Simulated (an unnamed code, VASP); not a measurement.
**H4CN2O: VASP beside the unnamed code**

File POSCAR:

```
H4CN2O
1.0
    5.5780000000      0.0000000000      0.0000000000
    0.0000000000      5.5780000000      0.0000000000
    0.0000000000      0.0000000000      4.6860000000
H C N O
8 2 4 2
Direct
    0.2597083386      0.7597083386      0.2842262190
    0.7597083386      0.7402916614      0.7157737810
    0.7402916614      0.2402916614      0.2842262190
    0.2402916614      0.2597083386      0.7157737810
    0.1435799587      0.6435799587      0.9629343224
    0.6435799587      0.8564200413      0.0370656776
    0.8564200413      0.3564200413      0.9629343224
    0.3564200413      0.1435799587      0.0370656776
    0.0000000000      0.5000000000      0.3303045031
    0.5000000000      0.0000000000      0.6696954969
    0.1459769361      0.6459769361      0.1804114659
    0.6459769361      0.8540230639      0.8195885341
    0.8540230639      0.3540230639      0.1804114659
    0.3540230639      0.1459769361      0.8195885341
    0.0000000000      0.5000000000      0.6018858451
    0.5000000000      0.0000000000      0.3981141549
```

INCAR.step1

```
PREC = Accurate
ENCUT = 520
ISMEAR = -1
SIGMA = 0.02
LREAL = Auto
LASPH = T
NELM = 100
NBANDS = 38
GGA = PE
ALGO = Normal
EDIFF = 1E-4
LWAVE = T
LCHARG = F
```

Contents of INCAR.step2:

```
PREC = Accurate
ENCUT = 520
EDIFF = 1E-8
ISMEAR = -1
SIGMA = 0.02
LREAL = Auto
LASPH = T
NELM = 100
ALGO = Normal
ISIF = 2
LWAVE = F
LCHARG = F
METAGGA = R2SCAN
LMIXTAU = T
LEFG = T
NBANDS = 38
ISTART = 1
```

The input KPOINTS:

```
Automatic mesh
0
Gamma
  4 4 5
```

Input for the unnamed code:

```yaml
crystal:
  lattice:
    - [5.578, 0.0, 0.0]
    - [0.0, 5.578, 0.0]
    - [0.0, 0.0, 4.686]
  atoms:
    - { symbol: H, position: [0.2597083386, 0.7597083386, 0.284226219] }
    - { symbol: H, position: [0.7597083386, 0.7402916614, 0.715773781] }
    - { symbol: H, position: [0.7402916614, 0.2402916614, 0.284226219] }
    - { symbol: H, position: [0.2402916614, 0.2597083386, 0.715773781] }
    - { symbol: H, position: [0.1435799587, 0.6435799587, 0.9629343224] }
    - { symbol: H, position: [0.6435799587, 0.8564200413, 0.0370656776] }
    - { symbol: H, position: [0.8564200413, 0.3564200413, 0.9629343224] }
    - { symbol: H, position: [0.3564200413, 0.1435799587, 0.0370656776] }
    - { symbol: C, position: [0.0, 0.5, 0.3303045031] }
    - { symbol: C, position: [0.5, 0.0, 0.6696954969] }
    - { symbol: "N", position: [0.1459769361, 0.6459769361, 0.1804114659] }
    - { symbol: "N", position: [0.6459769361, 0.8540230639, 0.8195885341] }
    - { symbol: "N", position: [0.8540230639, 0.3540230639, 0.1804114659] }
    - { symbol: "N", position: [0.3540230639, 0.1459769361, 0.8195885341] }
    - { symbol: O, position: [0.0, 0.5, 0.6018858451] }
    - { symbol: O, position: [0.5, 0.0, 0.3981141549] }
kpoints:
  mp_grid: { grid: [4, 4, 5] }
scf:
  occupations: { method: fermi_dirac, width: 0.02 }
hamiltonian:
  xc: r2scan
  pseudopotentials: { kind: paw }
output:
  forces: true
  stress: true
  populations: true
  efg:
    quadrupole_moments_barn: { H: 0.00285783, "N": 0.02044, O: -0.02558 }
    contact_densities: true
```

Alike in both runs: task electric field gradients; functional r2SCAN; k mesh 4 × 4 × 5; occupations fermi-dirac, width 0.02 eV; no spin polarisation.

|  | VASP | unnamed code |
| --- | --- | --- |
| version | VASP 6.6.1 | unnamed code |
| potentials or method | VASP PAW PBE potentials, release 64 (H, C, N, O) | plane-wave PAW, scalar-relativistic |
| plane-wave cutoff (eV) | 520 | 500 |
| valence electrons in the cell | 48 | 48 |

|  | VASP | unnamed code | unnamed code less VASP |
| --- | --- | --- | --- |
| gap on the k mesh at the Fermi level (eV) | 5.56 | 5.55 | -0.007 |
| pressure (GPa) | -1.9 | -2.4 | -0.42 |
| largest component of the traceless stress (GPa) | 0.93 | 1.83 | +0.903 |
| rms of the force components (eV/Å) | 0.122 | 0.193 | +0.0715 |
| Vzz of the field gradient on the site that differs most (V/Å²) | 38.2 | 28.4 | -9.78 |

Atom by atom the forces differ by 0.115 eV/Å (rms over components).

Caveats: the PAW data sets were made with another functional, which shifts forces and pressure a little (VASP); an odd mesh through Γ misses points on the zone boundary, where band edges often lie. r2SCAN opens gaps a little over a GGA but as a rule still falls short of measured ones.

Time and hardware:

- unnamed code: 28 s of wall time on 1 thread (processor not recorded), started by `dft run input.yaml --threads 1 --pin off --max-ram 2560MiB --backend cpu --events-out ev --progress --plain --runs-dir out`.

Each time is that of a single run on a host shared with other jobs, which can slow it. A time includes anything else that the run computed. The unnamed code was a development build.
